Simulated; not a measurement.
Input

```yaml
crystal:
  lattice:
    - [-1.9397455586, 1.9397455586, 1.9397455586]
    - [1.9397455586, -1.9397455586, 1.9397455586]
    - [1.9397455586, 1.9397455586, -1.9397455586]
  atoms:
    - { symbol: Sn, position: [0.0, 0.0, 0.0] }
hamiltonian:
  xc: pbesol
  pseudopotentials:
    kind: paw
    paw:
      Sn: "pseudopotentials/Sn.paw"
basis:
  ecutwfc: 420
  fft_grid_basis: typed
kpoints:
  mp_grid: { grid: [13, 13, 13], shift: [0, 0, 0] }
magnetization:
  spin_polarized: false
scf:
  occupations: { method: fermi_dirac, width: 0.1 }
  lower_state_search: "off"
output:
  stress: true
```

Terminal output

```
Warning: the record states the generating functional pbe (its physics header spells it `PBE`), which answers neither for hamiltonian.xc's functional nor for the pbesol family's — results may be inconsistent (PPs are generated against a specific XC)
Engine: dft, aarch64-unknown-linux-gnu
Pseudopotentials: kind: paw
Pseudopotential: Sn, paw, valence charge 14, recommended cutoff 420 eV (normal) 
Functional definition: PBEsol
  exchange = pbesol_x
  correlation = pbesol_c
Crystal: 1 atoms, lattice volume = 29.194 Å³
Basis set: ecut = 420 eV, 603 PW (Γ)
Bands: 11, of which v1, the nominal top of the filled ones, is band 7 counted from 1 (6 counted from 0)
Symmetry: 48 space group operations
Space group: Im-3m (ITA 229), of the structure as read, at distance tolerance 3.1e-5 Å
k-points: 84 of 2197
Non-local potential: Sn, projectors of the file, l = 0: 2, l = 1: 2, l = 2: 2, l = 3: 2
PAW form: soft (Blöchl's): semilocal exchange-correlation on the pseudo side does not see the compensation charge
PAW frozen core: Sn, regenerated for the run's functional, and the local potential with it (the file was generated under x = pbe(κ = 0.804, μ = 0.2195149727645171), c = pbe(β = 0.06672455060314922))
PAW one-centre angular grid: Sn, 590 points (default); XC on 64 Gauss nodes
Initial density: superposition of atomic densities (neutral atoms: chi_scale 0, normalization atom), corrected by the library's trained network
Initial wavefunctions: pseudopotential atomic-orbital guess
Functional: x = pbesol(κ = 0.804, μ = 0.12345679012345678), c = pbesol(β = 0.046)
SCF iter   1: F=—  HF=-5949.713809 eV  |F-HF|=—  |Δ(HF+E_count)|=         —  Δρ=2.62e-3  dr2=1.08e-3  ethr=1.77e-3  ⟨swp⟩=5.0  Hψ=5368  notcnv=0
SCF iter   2: F=—  HF=-5949.712691 eV  |F-HF|=—  |Δ(HF+E_count)|=   1.12e-3  Δρ=1.22e-3  dr2=2.65e-4  ethr=7.68e-6  ⟨swp⟩=2.3  Hψ=1887  notcnv=0
SCF iter   3: F=—  HF=-5949.712589 eV  |F-HF|=—  |Δ(HF+E_count)|=   1.02e-4  Δρ=1.25e-4  dr2=2.84e-6  ethr=1.89e-6  ⟨swp⟩=2.0  Hψ=1501  notcnv=0
SCF iter   4: F=—  HF=-5949.712586 eV  |F-HF|=—  |Δ(HF+E_count)|=   3.20e-6  Δρ=1.26e-4  dr2=4.26e-6  ethr=2.03e-8  ⟨swp⟩=2.0  Hψ=1527  notcnv=0
SCF iter   5: F=—  HF=-5949.712583 eV  |F-HF|=—  |Δ(HF+E_count)|=   2.21e-6  Δρ=4.61e-5  dr2=7.51e-7  ethr=2.03e-8  ⟨swp⟩=2.4  Hψ=1477  notcnv=0
SCF iter   6: F=-5949.712583 eV  HF=-5949.712583 eV  |F-HF|=4.04e-8  |Δ(HF+E_count)|=   4.88e-7  Δρ=9.37e-6  dr2=3.44e-8  ethr=7.14e-10  ⟨swp⟩=3.0  Hψ=3531  notcnv=0
SCF 1 converged in 6 iterations: F = -5949.712583 eV  dr2 = 3.44e-8
SCF converged after 6 iterations
Free energy (F): -5949.712583 eV
Harris-Foulkes:  -5949.712583 eV  (|F-HF|=4.04e-8)
Internal energy: -5949.691074 eV  (E = F + TS)
E sigma→0 (E₀):  -5949.701829 eV
Entropy (-TS):   -0.021509 eV (-21.509 meV/atom)
Fermi energy:    9.643506 eV
--- Per-component energies (eV) ---
  E_band       = -95.800036
  E_kinetic    = 185.383975
  E_local      = -874.481564  (includes V_loc(G=0)·N_el)
  E_nonlocal   = -31.000446
  E_hartree    = 536.315683
  E_xc         = -379.166317
  E_vxc        = -96.608223  (∫ρ·V_xc dr)
  E_paw        = -4063.255737  (= ΣΔE_a)
  E_vpaw       = -351.733425  (= ΣTr[D̂ρ^β])
  E_aug_tail   = -0.000000  (compensation charges beyond the density's cutoff)
  E_ewald      = -1323.771508
  E_core_change = 0.284840  (= ΣΔE_core)
  E_smearing   = -0.021509  (= −TS)
  E_closure    = -0.000000  (closes the sum)
  Σ components = -5949.712583   (vs F -5949.712583, Δ=0.00e0)
--- Stress (GPa, compression-positive) ---
       -4.609123      -0.000000      -0.000000
        0.000000      -4.609123       0.000000
        0.000000       0.000000      -4.609123
  P = ⅓ Tr σ = -4.6091 GPa (-46.091 kbar)
```

The PBEsol equation of state behind this took 1.4 s on 2 threads of Arm Neoverse V1. The host was shared, so the time is rough. The program was a development build.
